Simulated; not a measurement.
Level of theory: DFT PBE, scalar-relativistic, plane waves, PAW. Settings: cutoff 420 eV, Γ-centred meshes spaced at most about 0.3 Å⁻¹ (2π included), Gaussian smearing. No spin polarisation.

These are static total energies at zero pressure.

Compare these two cells of ZnCd₂Te₃, each relaxed at this level.

A.

```yaml
crystal:
  lattice:
    - [3.95891, -6.87132, 0.00000]
    - [3.95891, 6.87132, 0.00000]
    - [-2.61139, 0.00000, 7.45947]
  atoms:
    - { symbol: Zn, position: [0.92049, 0.08055, 0.00073] }
    - { symbol: Zn, position: [0.08055, 0.92049, 0.50073] }
    - { symbol: Cd, position: [0.58499, 0.41651, 0.99997] }
    - { symbol: Cd, position: [0.24557, 0.75320, 0.00026] }
    - { symbol: Cd, position: [0.41651, 0.58499, 0.49997] }
    - { symbol: Cd, position: [0.75320, 0.24557, 0.50026] }
    - { symbol: Te, position: [0.27515, 0.44369, 0.11735] }
    - { symbol: Te, position: [0.95949, 0.80932, 0.13862] }
    - { symbol: Te, position: [0.64016, 0.12090, 0.11807] }
    - { symbol: Te, position: [0.80932, 0.95949, 0.63862] }
    - { symbol: Te, position: [0.44369, 0.27515, 0.61735] }
    - { symbol: Te, position: [0.12090, 0.64016, 0.61807] }
```

B.

```yaml
crystal:
  lattice:
    - [4.57150, 0.00000, 0.00000]
    - [-2.28575, 3.95904, 0.00000]
    - [0.00000, 0.00000, 11.25647]
  atoms:
    - { symbol: Zn, position: [0.00000, 0.00000, 0.99911] }
    - { symbol: Cd, position: [0.66667, 0.33333, 0.67459] }
    - { symbol: Cd, position: [0.33333, 0.66667, 0.32878] }
    - { symbol: Te, position: [0.33333, 0.66667, 0.58205] }
    - { symbol: Te, position: [0.66667, 0.33333, 0.92853] }
    - { symbol: Te, position: [0.00000, 0.00000, 0.23694] }
```

Task: Which would you expect to be lower, and how large is the difference?

Result: A is lower, by 11 meV/atom. A has Zn and Cd ordered on zinc blende sites, space group Cc (No. 9), 33.8 Å³/atom and a gap of 0.70 eV on its mesh; B has Zn and Cd ordered on zinc blende sites, space group P3m1 (No. 156), 34.0 Å³/atom and a gap of 0.58 eV. In A, around Zn lie 4 Te at 2.68–2.70 Å; Cd on its first site has 4 Te at 2.86–2.87 Å; around Te on its first site lie 1 Zn at 2.68 Å and 3 Cd at 2.86 Å; 3 more sites not described. In B, around Zn lie 4 Te at 2.68–2.76 Å; around Cd on its first site lie 4 Te at 2.84–2.86 Å; around Te on its first site lie 4 Cd at 2.84–2.85 Å; 3 more sites not described. Both come from invented guesses.

These runs have no spin–orbit coupling, which can matter for Te. Kohn–Sham gaps at this level usually fall short of measured ones. The missing spin–orbit coupling can work the other way here. Cells relaxed within their symmetry can be saddle points.
